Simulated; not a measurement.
# CoF2: one geometry, two states

Aim: solve CoF2 (a structure type of another compound, with these elements put in) from each of its saved states, at one geometry and mesh, and see which is lowest and how they differ.

Method: DFT, PBE, with U_eff = 5.91 eV on Co d, plane waves, PAW.

**1. The structure**

It takes space group P4_2/mnm (No. 136, tetragonal). Conventional cell: a = 4.366 Å, b = 4.366 Å, c = 2.883 Å, α = 90.00°, β = 90.00°, γ = 90.00°. Around Co (site symmetry mmm) lie 6 F at 1.87 to 1.89 Å. F (site symmetry m2m) is surrounded by 3 Co at 1.87 to 1.89 Å.

As a file:

```cif
data_structure
_symmetry_space_group_name_H-M 'P 1'
_symmetry_Int_Tables_number 1
_cell_length_a 4.3665
_cell_length_b 4.3665
_cell_length_c 2.8827
_cell_angle_alpha 90.000
_cell_angle_beta 90.000
_cell_angle_gamma 90.000
_cell_volume 54.96
loop_
_atom_site_label
_atom_site_type_symbol
_atom_site_fract_x
_atom_site_fract_y
_atom_site_fract_z
_atom_site_occupancy
Co1 Co 0.00000 0.00000 0.00000 1
Co2 Co 0.50000 0.50000 0.50000 1
F1 F 0.30300 0.30300 0.00000 1
F2 F 0.19700 0.80300 0.50000 1
F3 F 0.69700 0.69700 0.00000 1
F4 F 0.80300 0.19700 0.50000 1
```

The states: A, Co1 up, Co2 down (collinear spin); B, Co1 up, Co2 up (collinear spin). Each run reads its own saved solution as saved_state.

**2. Run from state A**

The input, input.yaml:

```yaml
crystal:
  lattice:
    - [4.366486, 0.0, 0.0]
    - [0.0, 4.366486, 0.0]
    - [0.0, 0.0, 2.882655]
  atoms:
    - { symbol: Co, position: [0.0, 0.0, 0.0], spin: 3.0 }
    - { symbol: Co, position: [0.5, 0.5, 0.5], spin: -3.0 }
    - { symbol: F, position: [0.303, 0.303, 0.0] }
    - { symbol: F, position: [0.197, 0.803, 0.5] }
    - { symbol: F, position: [0.697, 0.697, 0.0] }
    - { symbol: F, position: [0.803, 0.197, 0.5] }
kpoints:
  mp_grid: { grid: [5, 5, 8], shift: [0, 0, 0] }
  band_path:
    path:
      - [0.0, 0.0, 0.0]
      - [0.0, 0.5, 0.0]
      - [0.5, 0.5, 0.0]
      - [0.0, 0.0, 0.0]
      - [0.0, 0.0, 0.5]
      - [0.0, 0.5, 0.5]
      - [0.5, 0.5, 0.5]
      - [0.0, 0.0, 0.5]
      - [0.0, 0.5, 0.0]
      - [0.0, 0.5, 0.5]
      - [0.5, 0.5, 0.0]
    npoints: 6
magnetization:
  spin_polarized: true
scf:
  occupations: { method: fermi_dirac }
  lower_state_search: "off"
  max_iter: 200
hamiltonian:
  pseudopotentials: { kind: paw }
  xc: pbe
  hubbard: { projectors: atomic, sites: [{ species: Co, l: d, u_eff: 5.91 }] }
basis:
  ecutwfc: 420
  fft_grid_basis: typed
output:
  forces: true
  stress: true
  eigenvalues: true
  bader: true
  populations: true
  elf: true
  write_potential: true
  volumetric_format: npy
  dos:
    e_range: [-12, 8]
    de: 0.05
    projected: { site_lists: { Co: [Co], F: [F] } }
checkpoint:
  read: saved_state
```

What it wrote, shortened:

```text
Warning: checkpoint.read: basis.xc_grid differs: saved 1, current 2 (points along each axis for each point of the dense box; where the key is left out runs that use forces, runs that use the stress, dielectric runs by a finite field, finite-displacement phonons, runs of [...]
Warning: RAYON_NUM_THREADS=1 ignored (pool sized by the plan → 1); use --threads N
[...]
Pseudopotentials: kind: paw
Pseudopotential: Co, paw, valence charge 17, recommended cutoff 420 eV (normal), Co.paw
Pseudopotential: F, paw, valence charge 7, recommended cutoff 420 eV (normal), F.paw
Functional definition: PBE
[...]
Crystal: 6 atoms, lattice volume = 54.961 Å³
Basis set: ecut = 420 eV, 1073 PW (Γ), exchange–correlation on 60×60×40 points (8 copies of the dense FFT grid, shifted against one another)
Bands: 41, of which v1, the nominal top of the filled ones, is band 31 counted from 1 (30 counted from 0)
Symmetry: 8 space group operations
Space group: Cmmm (ITA 65), of the structure as read, at distance tolerance 3.8e-5 Å
Magnetic group: BNS 136.498 (UNI 1158), of the structure as read, at distance tolerance 3.8e-5 Å
k-points: 45 of 200
[...]
Starting moments: Σ|m| = 6 μB on 2 of 6 sites; this step starts from the density that it was given
[...]
SCF iter   1: F=—  HF=-13479.299236 eV  |F-HF|=—  |Δ(HF+E_count)|=         —  Δρ=2.31e-2 (↑2.30e-2 ↓2.31e-2)  dr2=3.93e-2  dr2_m=1.17e-1  M=-0.000 μB ∫|m|=5.725 μB  β_m=1.00  ethr=6.31e-5  ⟨swp⟩=2.0  Hψ=19206  notcnv=0
[...]
Per-site moments (μB) at R_I (Å): [(2.5091987918143763, 0.7718157758425169), (-2.5091988860510877, 0.7718157758425169), (-0.02554158378668397, 0.7718157758425169), (0.025542018993704296, 0.7718157758425169), (-0.02554158378668375, 0.7718157758425169), (0.02554201899370424, 0.7718157758425169)]
Free energy (F): -13480.060603 eV
[...]
E sigma→0 (E₀):  -13480.060603 eV
Fermi energy:    12.145399 eV
[...]
--- Forces (eV/Å), atoms counted from 1 ---
  atom   1  Co    -0.00000000    -0.00000000     0.00000000
  atom   2  Co     0.00000000     0.00000000     0.00000000
  atom   3  F     -0.49835729    -0.49835729     0.00000000
  atom   4  F      0.49834399    -0.49834399     0.00000000
  atom   5  F      0.49835729     0.49835729     0.00000000
  atom   6  F     -0.49834399     0.49834399     0.00000000
[...]
--- Stress (GPa, compression-positive) ---
       57.620694       0.000118       0.000000
        0.000118      57.620694       0.000000
        0.000000       0.000000      73.723172
  P = ⅓ Tr σ = 62.9882 GPa (629.882 kbar)
--- Band table (eV; the first three rows and the last of 90) ---
[...]
Occupation matrices written to <dir>
--- Löwdin populations: 6 sites ---
  site symbol       q [e]    m [muB]
     0     Co     15.6589     2.6987
     1     Co     15.6589    -2.6987
     2      F      7.6224    -0.0368
     3      F      7.6224     0.0368
     4      F      7.6224    -0.0368
     5      F      7.6224     0.0368
  spilling = 0.003109 (of n_electrons = 62.000000)
--- Bader charges: 6 sites ---
  site symbol  charge [e]  shift [e]    m [muB]
     0     Co      1.5096     0.0060     2.7025
     1     Co      1.5096     0.0060    -2.7025
     2      F     -0.7548     0.0030    -0.0302
     3      F     -0.7548     0.0030     0.0302
     4      F     -0.7548     0.0030    -0.0303
     5      F     -0.7548     0.0030     0.0302
  estimated error of the sums over rays = 2.6e-4 e
```

It took 59 s on 1 thread of an Arm CPU, shared host; peak memory 0.49 GiB.

**3. State A: levels and charges**

States per cell by energy window, from dos.tsv and pdos.tsv (tetrahedra; eV from the Fermi level):

```csv
from,to,total,up,down,Co d,F p
-10.0,-9.0,5.21,2.61,2.61,1.71,3.33
-9.0,-8.0,3.77,1.89,1.89,1.08,2.56
-8.0,-7.0,5.37,2.68,2.68,0.80,4.45
-7.0,-6.0,4.82,2.41,2.41,0.71,4.05
-6.0,-5.0,4.16,2.08,2.08,1.62,2.51
-5.0,-4.0,4.00,2.00,2.00,2.64,1.32
-4.0,-3.0,3.66,1.83,1.83,2.51,1.06
-3.0,-2.0,3.71,1.86,1.86,2.21,1.42
-2.0,-1.0,0.01,0.00,0.00,0.00,0.00
-1.0,0.0,0.00,0.00,0.00,0.00,0.00
0.0,1.0,0.00,0.00,0.00,0.00,0.00
1.0,2.0,0.00,0.00,0.00,0.00,0.00
2.0,3.0,2.25,1.12,1.13,2.13,0.09
3.0,4.0,3.83,1.91,1.91,3.19,0.39
4.0,5.0,0.26,0.13,0.13,0.03,0.02
5.0,6.0,0.47,0.23,0.23,0.01,0.05
```

On the mesh the valence top lies at -1.97 eV and the conduction bottom at 2.12 eV on this scale.

By element, from the tables in the log (a charge is positive for electrons lost):

```csv
element,atoms,Bader charge (e),Bader volume (Å³),Löwdin charge (e),"Bader moment, size (μB)"
Co,2,+1.51,7.5,+1.34,2.70
F,4,-0.75,10.0,-0.62,0.03
```

Löwdin charges rest on a small set of atomic orbitals that misses 0.3 % of the electrons, so they need not add up to the cell's charge and can differ from Bader's even in sign.

Eigenvalues of the corrected shells' occupation matrices:

```csv
atom,shell,spin,eigenvalues
Co1,d,up,0.99 1.00 1.00 1.00 1.00
Co1,d,down,0.06 0.18 0.20 1.00 1.00
Co2,d,up,0.06 0.18 0.20 1.00 1.00
Co2,d,down,0.99 1.00 1.00 1.00 1.00
```

The main site moments: Co1 up, Co2 down.

**4. State B: the run**

Changes to input.yaml since step 2:

```diff
@@ -7,3 +7,3 @@
     - { symbol: Co, position: [0.0, 0.0, 0.0], spin: 3.0 }
-    - { symbol: Co, position: [0.5, 0.5, 0.5], spin: -3.0 }
+    - { symbol: Co, position: [0.5, 0.5, 0.5], spin: 3.0 }
     - { symbol: F, position: [0.303, 0.303, 0.0] }
@@ -14,16 +14,2 @@
   mp_grid: { grid: [5, 5, 8], shift: [0, 0, 0] }
-  band_path:
-    path:
-      - [0.0, 0.0, 0.0]
-      - [0.0, 0.5, 0.0]
-      - [0.5, 0.5, 0.0]
-      - [0.0, 0.0, 0.0]
-      - [0.0, 0.0, 0.5]
-      - [0.0, 0.5, 0.5]
-      - [0.5, 0.5, 0.5]
-      - [0.0, 0.0, 0.5]
-      - [0.0, 0.5, 0.0]
-      - [0.0, 0.5, 0.5]
-      - [0.5, 0.5, 0.0]
-    npoints: 6
 magnetization:
```

What it wrote, shortened:

```text
Warning: checkpoint.read: basis.xc_grid differs: saved 1, current 2 (points along each axis for each point of the dense box; where the key is left out runs that use forces, runs that use the stress, dielectric runs by a finite field, finite-displacement phonons, runs of [...]
Warning: RAYON_NUM_THREADS=1 ignored (pool sized by the plan → 1); use --threads N
[...]
Pseudopotentials: kind: paw
Pseudopotential: Co, paw, valence charge 17, recommended cutoff 420 eV (normal), Co.paw
Pseudopotential: F, paw, valence charge 7, recommended cutoff 420 eV (normal), F.paw
Functional definition: PBE
[...]
Crystal: 6 atoms, lattice volume = 54.961 Å³
Basis set: ecut = 420 eV, 1073 PW (Γ), exchange–correlation on 60×60×40 points (8 copies of the dense FFT grid, shifted against one another)
Bands: 41, of which v1, the nominal top of the filled ones, is band 31 counted from 1 (30 counted from 0)
Symmetry: 16 space group operations
Space group: P42/mnm (ITA 136), of the structure as read, at distance tolerance 3.8e-5 Å
[...]
  atom   4  F      0.47839624    -0.47839624     0.00000000
  atom   5  F      0.47839624     0.47839624     0.00000000
  atom   6  F     -0.47839624     0.47839624     0.00000000
[...]
--- Stress (GPa, compression-positive) ---
       58.034289       0.000000       0.000000
        0.000000      58.034289       0.000000
        0.000000       0.000000      75.174631
  P = ⅓ Tr σ = 63.7477 GPa (637.477 kbar)
--- Band table (eV; the first three rows and the last of 60) ---
[...]
Occupation matrices written to <dir>
--- Löwdin populations: 6 sites ---
  site symbol       q [e]    m [muB]
     0     Co     15.6497     2.7270
     1     Co     15.6497     2.7270
     2      F      7.6265     0.1319
     3      F      7.6265     0.1319
     4      F      7.6265     0.1319
     5      F      7.6265     0.1319
  spilling = 0.003137 (of n_electrons = 62.000000)
--- Bader charges: 6 sites ---
  site symbol  charge [e]  shift [e]    m [muB]
     0     Co      1.5168     0.0060     2.7426
     1     Co      1.5168     0.0060     2.7426
     2      F     -0.7584     0.0030     0.1287
     3      F     -0.7584     0.0030     0.1287
     4      F     -0.7584     0.0030     0.1287
     5      F     -0.7584     0.0030     0.1287
  estimated error of the sums over rays = 2.7e-4 e
```

It took 51 s on 1 thread of an Arm CPU, shared host; peak memory 0.41 GiB.

**5. What state B looks like**

States per cell by energy window, from dos.tsv and pdos.tsv (tetrahedra; eV from the Fermi level):

```csv
from,to,total,up,down,Co d,F p
-10.0,-9.0,3.72,1.72,2.00,0.90,2.64
-9.0,-8.0,4.29,2.74,1.55,1.18,2.97
-8.0,-7.0,5.79,1.88,3.91,1.05,4.65
-7.0,-6.0,4.67,1.83,2.85,0.90,3.71
-6.0,-5.0,4.89,3.67,1.21,2.17,2.65
-5.0,-4.0,2.94,2.73,0.21,1.70,1.17
-4.0,-3.0,4.91,1.44,3.47,3.58,1.24
-3.0,-2.0,2.29,1.97,0.32,1.15,1.11
-2.0,-1.0,0.07,0.07,0.00,0.03,0.04
-1.0,0.0,0.00,0.00,0.00,0.00,0.00
0.0,1.0,0.00,0.00,0.00,0.00,0.00
1.0,2.0,0.07,0.00,0.07,0.07,0.00
2.0,3.0,3.46,0.00,3.45,3.21,0.14
3.0,4.0,2.55,0.07,2.48,2.06,0.31
4.0,5.0,0.31,0.17,0.14,0.04,0.03
5.0,6.0,0.46,0.23,0.23,0.01,0.05
```

On the mesh the valence top lies at -1.59 eV and the conduction bottom at 1.90 eV on this scale.

Gathered by element (positive charge: electrons given up):

```csv
element,atoms,Bader charge (e),Bader volume (Å³),Löwdin charge (e),"Bader moment, size (μB)"
Co,2,+1.52,7.5,+1.35,2.74
F,4,-0.76,10.0,-0.63,0.13
```

The Löwdin projection spills 0.3 % of the electrons and depends on the orbitals chosen; where it disagrees with Bader's partition, neither is an observable.

Eigenvalues of the corrected shells' occupation matrices:

```csv
atom,shell,spin,eigenvalues
Co1,d,up,1.00 1.00 1.00 1.00 1.00
Co1,d,down,0.06 0.18 0.19 0.99 0.99
Co2,d,up,1.00 1.00 1.00 1.00 1.00
Co2,d,down,0.06 0.18 0.19 0.99 0.99
```

The main site moments: Co1 up, Co2 up.

**6. Results**

```csv
state,free energy (meV/atom),largest site moment (μB),size of the net moment (μB/cell),gap (eV),pressure (GPa),largest force (eV/Å),SCF cycles
A,0.0,2.70,0.00,4.08,63.0,0.70,8
B,12.2,2.74,6.00,3.49,63.7,0.68,9
```

What this shows: State A wins by 12.2 meV per atom over B. At the same volume their pressures differ by 0.8 GPa. Every run converged, so convergence alone does not show that a state is the lowest.

Limits of this run: atoms or cell far from equilibrium; gaps of Fe, Co and Ni magnets come out low on these datasets.
